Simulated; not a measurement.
The cell of BiMo3 is invented: species swapped into a database cell of BCl3 (P6_3/m, No. 176), with Bi on the B sites and Mo on the Cl sites. The dimensions are guesses.

```
Bi Mo
1.0
     5.88192    0.00000    0.00000
    -2.94096    5.09389    0.00000
     0.00000    0.00000    6.33661
Bi Mo
2 6
Cartesian
  0.0000 3.3959 1.5842
  2.9410 1.6980 4.7525
  -0.8391 1.9168 1.5842
  3.8024 0.2318 4.7525
  1.7005 3.4088 1.5842
  3.7800 3.1771 4.7525
  -0.8614 4.8621 1.5842
  1.2405 1.6851 4.7525
```

Level of theory: DFT PBE, scalar-relativistic, plane waves, PAW. Cutoff 420 eV, Gaussian smearing, Γ-centred meshes. Cell and atoms relax first on a coarse mesh, the cell is then made exact in the group found at 0.06 to 0.08 Å, and last on a converged mesh; the steps can't lower the symmetry of their start. No spin polarisation.

A guess keeps its type if space group and coordination stay and the shape of the cell changes little (axis ratios within about 15 %, angles within 6°); the volume may change.

Task: Will the relaxed cell still be of the starting type?

Result: It doesn't keep its type. The symmetry goes from P6_3/m (No. 176) to P6_3/mmc (No. 194). The end has the Ni3Sn (D0_19) type. The volume per atom shrinks by 19.1 %, from 23.7 to 19.2 Å³. The shortest distance goes from 1.70 Å (Bi–Mo) to 2.63 Å (Mo–Mo). Counting neighbours within 15 % of an atom's shortest distance, the start has Bi 3, Mo 1 and the end Bi 12, Mo 6. In detail, at the end Bi has 12 Mo at 3.09–3.14 Å; Mo has 6 Mo at 2.63–2.73 Å and 4 Bi at 3.09–3.14 Å.

```
CELL_PARAMETERS angstrom
6.25415 0.00000 0.00000
-3.12708 5.41626 0.00000
0.00000 0.00000 4.53466
ATOMIC_POSITIONS crystal
Bi 0.33333 0.66667 0.25000
Bi 0.66667 0.33333 0.75000
Mo 0.85981 0.14019 0.25000
Mo 0.71962 0.85981 0.75000
Mo 0.85981 0.71962 0.25000
Mo 0.14019 0.85981 0.75000
Mo 0.28038 0.14019 0.25000
Mo 0.14019 0.28038 0.75000
```

The last run used a 6×6×8 mesh (in the run's order of axes) for its 8-atom cell and Gaussian smearing of 0.10 eV. Spin–orbit coupling, which can matter for Bi, is left out. Symmetry constrained the relaxation, so the result can be a saddle point. Another cell of the same search, in Pm-3n, lies 38 meV/atom lower, so this cell isn't the stable form at this level.

Wall time of the runs with 8 atoms in the input, where recorded: PBE single point, 33 s; PBE cell relaxation (3 runs), 86 s to 2.8 min each. They ran on one thread of Intel Xeon at 2.7 GHz. Launch command: `dft run input.yaml --threads 1 --pin off --max-ram 2560MiB --backend cpu --events-out ev --progress --plain --runs-dir out`. Each time covers all that its run computed. The hosts were shared, so the times are rough. The program was a development build.
